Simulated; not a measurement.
Method: DFT PBE, scalar-relativistic, plane waves, PAW. Cutoff 420 eV, Γ-centred meshes of about 0.25 Å⁻¹ or finer for metals and 0.3 Å⁻¹ for insulators (2π included), Gaussian smearing. Collinear spin where magnetic atoms keep a moment.

Temperature and zero-point effects are left out.

Two forms of CsLiCr2Te2S3 were relaxed alike.

A. (ferromagnetic moments up to 2.0 μB)

```
Cs Li Cr Te S
1.0
     3.42163   -5.18069    0.00000
     3.42163    5.18069    0.00000
    -2.88708    0.00000    7.43756
Cs Li Cr Te S
1 1 2 2 3
Cartesian
  0.6169 0.0000 0.0634
  2.4314 0.0000 4.1156
  0.1823 2.1297 4.1494
  0.1823 -2.1297 4.1494
  4.0835 1.5993 2.1595
  4.0835 -1.5993 2.1595
  2.0174 -2.1476 5.4552
  2.0174 2.1476 5.4552
  0.0682 0.0000 3.5976
```

B. (ferromagnetic moments up to 2.9 μB)

```
Cs Li Cr Te S
1.0
     7.05684    0.00000    0.00000
     0.00000    3.98060    0.00000
    -2.67333    0.00000    8.68168
Cs Li Cr Te S
1 1 2 2 3
Direct
  0.07739 0.00000 0.37706
  0.86424 0.50000 0.78883
  0.12646 0.00000 0.94616
  0.59290 0.50000 0.97165
  0.50838 0.00000 0.15270
  0.55612 0.00000 0.74893
  0.87426 0.00000 0.68502
  0.25176 0.50000 0.84401
  0.96294 0.50000 0.05357
```

**Question.** Which form is favoured at zero pressure, and by what margin per atom?

**Answer.** B is lower, by 40 meV/atom. A has space group Cm (No. 8), 29.3 Å³/atom and no gap on its mesh; B has space group Pm (No. 6), 27.1 Å³/atom and a gap of 0.46 eV. Counting S or Te atoms around Cr, Cs and Li (for each partner element, those within 1.25 times its shortest distance or 1.15 times the sum of covalent radii, where it is the nearest in units of that sum or under 1.3), A has Cs 11, Li 5, Cr 4 and B has Cs 6, Li 6, Cr 6. The denser one is the lower, and pressure would at first widen the difference. In A, Cs has 5 S at 3.58–3.92 Å, 1 Li at 4.01 Å and 6 Te at 4.15–4.36 Å; Li has 1 S at 2.42 Å, 2 S at 2.56 Å, 2 Te at 3.02 Å, 4 Cr at 3.10–3.27 Å and 1 Cs at 4.01 Å; Cr has 3 S at 2.20–2.25 Å and 1 Te at 2.51 Å; around Te lie 1 Cr at 2.51 Å, 1 Li at 3.02 Å, 1 Te at 3.20 Å, 1 S at 3.55 Å, 1 Cr at 3.59 Å, 3 S at 3.84–3.93 Å, 2 Te at 3.95 Å, 3 Cs at 4.15–4.36 Å and 1 S at 4.26 Å; S on a site of symmetry 1 has 2 Cr at 2.24–2.25 Å, 1 Li at 2.56 Å, 3 S at 3.44–3.53 Å, 2 Cs at 3.76–3.92 Å, 2 Te at 3.84–3.93 Å and 1 S at 3.85 Å; 1 more site not described. In B, Cs is surrounded by 3 S at 3.44–3.50 Å, 3 Te at 3.93–4.13 Å, 2 Cs at 3.98 Å and 1 Cr at 4.03 Å; Li has 3 S at 2.21–2.30 Å, 1 S at 2.63 Å, 3 Cr at 2.81–2.88 Å and 2 Te at 2.89 Å; Cr on its first site is surrounded by 5 S at 2.47–2.63 Å, 1 Te at 2.79 Å, 2 Li at 2.81 Å, 4 Cr at 3.79–3.98 Å, 2 Te at 3.89–3.95 Å and 1 Cs at 4.03 Å; Te on its first site has 3 Cr at 2.76–2.79 Å, 2 S at 3.48 Å, 3 Te at 3.78–3.98 Å, 2 Cs at 3.93–4.13 Å and 4 S at 4.09–4.19 Å; S on its first site has 2 Li at 2.21 Å, 1 Te at 2.48 Å, 1 Cr at 2.51 Å, 2 S at 3.30 Å and 1 Cs at 3.50 Å; 4 more sites not described. Both come from trial cells of a structure search, whose lowest cell (P1, 24.1 Å³/atom) lies 29 meV/atom below the lower of the two.

These runs have no spin–orbit coupling, which can matter for Te. Kohn–Sham gaps at this level usually fall short of measured ones. The missing spin–orbit coupling can work the other way here. No Hubbard U is applied to the 3d shell of Cr. The magnetic state reached may not be the lowest. With atoms moved at random, A (by 41 meV/atom) fell into a lower structure. B had no clear such test and can be a saddle point. Some candidate types were left out of the draw beforehand, so a known form may be missing.

Timing: 3 of the runs behind this (PBE cell relaxation; inputs of 9 to 18 atoms) took 1.8 to 7.1 min of wall time each, on 5 to 16 threads of Intel Xeon Platinum 8259CL (Skylake/Cascade Lake). Launch command of the longest: `dft run input.yaml --threads 16 --pin off --max-ram 57344MiB --backend cpu --events-out ev --progress --plain --runs-dir out`. The hosts were shared, so the times are rough. The program was a development build.
